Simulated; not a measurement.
**What a trial cell of Si6Ge relaxes into**

Theory: DFT PBE, scalar-relativistic, plane waves, PAW. Cutoff 420 eV, Gaussian smearing, Γ-centred meshes. Cell and atoms relax first on a coarse mesh, the cell is then made exact in the group found at 0.06 to 0.08 Å, and last on a converged mesh; the steps can't lower the symmetry of their start. No spin polarisation.

A trial structure of Si6Ge was built thus: random cell by space group and Wyckoff sites (I-4, No. 82). Lengths were set from tabulated atomic sizes, so they are only a guess.

```cif
data_structure
_symmetry_space_group_name_H-M 'I-4'
_symmetry_Int_Tables_number 82
_cell_length_a 6.2504
_cell_length_b 6.2504
_cell_length_c 6.4969
_cell_angle_alpha 90.000
_cell_angle_beta 90.000
_cell_angle_gamma 90.000
_cell_volume 253.82
loop_
_atom_site_label
_atom_site_type_symbol
_atom_site_symmetry_multiplicity
_atom_site_Wyckoff_symbol
_atom_site_fract_x
_atom_site_fract_y
_atom_site_fract_z
_atom_site_occupancy
Si1 Si 2 c 0.00000 0.50000 0.25000 1
Si2 Si 8 g 0.76803 0.92809 0.20483 1
Si3 Si 2 b 0.00000 0.00000 0.50000 1
Ge1 Ge 2 a 0.00000 0.00000 0.00000 1
```

The zero of energy is the elements' standard structures at the same level; no fitted shifts are applied.

Q: Where does the relaxation end?

A: The symmetry stays I-4 (No. 82). The volume per atom stays near 18.2 Å³. The shortest distance goes from 2.02 Å (Si–Ge) to 2.39 Å (Si–Si). The ratio c/a of the conventional cell changes by a factor of 1.15. Conventional cell: a = 5.970 Å, c = 7.145 Å. Si on a site of symmetry -4 is surrounded by 4 Si at 2.59 Å; around Si on a site of symmetry 1 lie 4 Si at 2.39–2.59 Å and 1 Ge at 2.47 Å; around Si on a second site of symmetry -4 lie 4 Si at 2.39 Å; Ge is surrounded by 4 Si at 2.47 Å.

Space group I-4 (No. 82). a = 5.970 Å, b = 5.970 Å, c = 7.145 Å, α = 90.00°, β = 90.00°, γ = 90.00°
```tsv
atom	site	symmetry	x	y	z
Si	2c	-4..	0.0000	0.5000	0.2500
Si	8g	1	0.2606	0.3626	0.7573
Si	2b	-4..	0.0000	0.0000	0.5000
Ge	2a	-4..	0.0000	0.0000	0.0000
```

Q: Give its energy and gap.

A:

| Item | Value |
| --- | --- |
| Formation energy | +0.43 eV/atom |
| Gap on the 8×8×8 mesh of the 7-atom cell | 0 eV (a metal) |

A positive value: parting into the elements would lower its energy.

The last run used Gaussian smearing of 0.10 eV. Symmetry constrained the relaxation, so the result can be a saddle point. Another cell of the same search, in Pm, lies 201 meV/atom lower, so this cell isn't the stable form at this level.

Run times: 3 of the runs behind this (PBE cell relaxation; inputs of 7 to 14 atoms) took 21 s to 2.3 min of wall time each, on 1 to 4 threads of Intel Xeon Platinum 8488C (Sapphire Rapids). Launch command of the longest: `dft run input.yaml --threads 4 --pin off --max-ram 10240MiB --backend cpu --events-out ev --progress --plain --runs-dir out`. The hosts were shared with other jobs. The program was a development build.
